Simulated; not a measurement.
## Calculated ¹⁷O NMR of the central transition for H4NClO

Cell: an entry of the Crystallography Open Database (COD), ions relaxed with PBE at fixed cell.

Space group P2_1/c (No. 14); a = 6.9500, b = 5.9500, c = 7.7000 Å, β = 120.80°.

```
site  Wyckoff  site symmetry       x       y       z
  H1       4e              1  0.2431  0.9846  0.1909
  H5       4e              1  0.2819  0.5286  0.1409
  H9       4e              1  0.1268  0.6507  0.2299
 H13       4e              1  0.4163  0.6721  0.3676
   N       4e              1  0.2734  0.6645  0.2238
  Cl       4e              1  0.2400  0.1856  0.3998
   O       4e              1  0.2624  0.8587  0.1135
```

One atom of each set is listed.

The numbers come from a DFT calculation (r2SCAN, plane waves and PAW, scalar-relativistic, 500 eV cutoff, Γ-centred 6×6×5 k-points, Fermi–Dirac smearing 0.05 eV).

¹⁷O has I = 5/2 and Q = -25.58 mb (Pyykkö 2018); at 21.1 T its Larmor frequency is ν₀ = 121.8 MHz. Only the quadrupole interaction is simulated: positions count from each site's isotropic chemical shift, and shift anisotropy, dipolar and J coupling are left out.

(1) Simulate the second-order pattern (static powder, Gaussian broadening 5 kHz) of site O (1 H at 1.01 Å, 1 N at 1.41 Å, angle 104°; also 3 H at 1.97–2.02 Å).

Answers

(1) The calculation gives C_Q = -16.1 MHz and η = 0.79, so ν_Q = 2.42 MHz and the centre of gravity lies at -127 ppm (-15.5 kHz).

(offset (kHz), height): (-82.8, 0), (-77.2, 12), (-71.7, 32), (-66.2, 34), (-60.6, 36), (-55.1, 38), (-49.5, 40), (-44.0, 43), (-38.4, 46), (-32.9, 50), (-27.4, 55), (-21.8, 61), (-16.3, 72), (-10.7, 94), (-5.2, 95), (0.4, 90), (5.9, 100), (11.4, 75), (17.0, 41), (22.5, 35), (28.1, 32), (33.6, 28), (39.2, 11), (44.7, 0)

The largest force is 0.4 eV/Å, so the atoms aren't at the calculated equilibrium and relaxing them would move these values.

Run time: the run behind this (28 atoms in its input) took 4 min of wall time on 2 threads of Arm Neoverse N1, with a peak memory of 1.8 GiB. Launch command: `dft run input.yaml --threads 2 --pin off --max-ram 5120MiB --backend cpu --events-out ev --progress --plain --runs-dir out`. The host was shared, and the program was a development build.
